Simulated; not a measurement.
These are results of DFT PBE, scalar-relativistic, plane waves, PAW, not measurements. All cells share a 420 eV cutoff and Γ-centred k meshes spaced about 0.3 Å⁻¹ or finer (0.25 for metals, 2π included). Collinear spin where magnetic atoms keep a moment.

Temperature and zero-point effects are left out.

Compare these two cells of VSnTe₃, each relaxed at this level.

A. (ferromagnetic moments up to 1.9 μB) Space group R-3 (No. 148), trigonal, a = 7.166 Å, c = 21.481 Å. V has 6 Te at 2.80–2.81 Å; Sn has 1 Sn at 2.80 Å and 3 Te at 2.82 Å; around Te lie 2 V at 2.80–2.81 Å and 1 Sn at 2.82 Å.

B. (ferromagnetic moments up to 2.0 μB) Space group C2/m (No. 12), monoclinic, a = 7.550 Å, b = 12.993 Å, c = 7.044 Å, β = 117.5°. Around V lie 6 Te at 2.75–2.79 Å; Sn is surrounded by 4 Te at 2.91–3.05 Å and 1 Sn at 3.37 Å; Te on a site of symmetry 1 has 2 V at 2.75–2.76 Å and 1 Sn at 2.91 Å; around Te on a site of symmetry m lie 2 V at 2.79 Å, 2 Sn at 2.99–3.05 Å and 1 Te at 3.47 Å.

Question: Which is lower in energy, and by how much?

Answer: B is lower, by 32 meV/atom. A has space group R-3 (No. 148), 31.8 Å³/atom and no gap on its mesh; B has space group C2/m (No. 12), 30.6 Å³/atom and no gap. Counting Te atoms around Sn and V (those within 1.25 times the shortest such distance or 1.15 times the sum of covalent radii), A has V 6, Sn 3 and B has V 6, Sn 4. Both come from trial cells of a structure search, whose lowest cell (P3m1, 30.4 Å³/atom) lies 49 meV/atom below the lower of the two.

Weakly bound directions are ill-defined at this level, which has no dispersion term (R-3), and this can change margins and order among such cells. These runs have no spin–orbit coupling, which can matter for Te. The magnetic state reached may not be the lowest. Cells relaxed within their symmetry can be saddle points. Some candidate types were left out of the draw beforehand, so a known form may be missing.

Time and hardware: 3 of the runs behind this (PBE cell relaxation; inputs of 5 to 10 atoms) took 4.1 to 18 min of wall time each, on one thread of Intel Xeon 6975P-C (Granite Rapids). Launch command: `dft run input.yaml --threads 1 --pin off --max-ram 2560MiB --backend cpu --events-out ev --progress --plain --runs-dir out`. The hosts were shared, and the program was a development build.
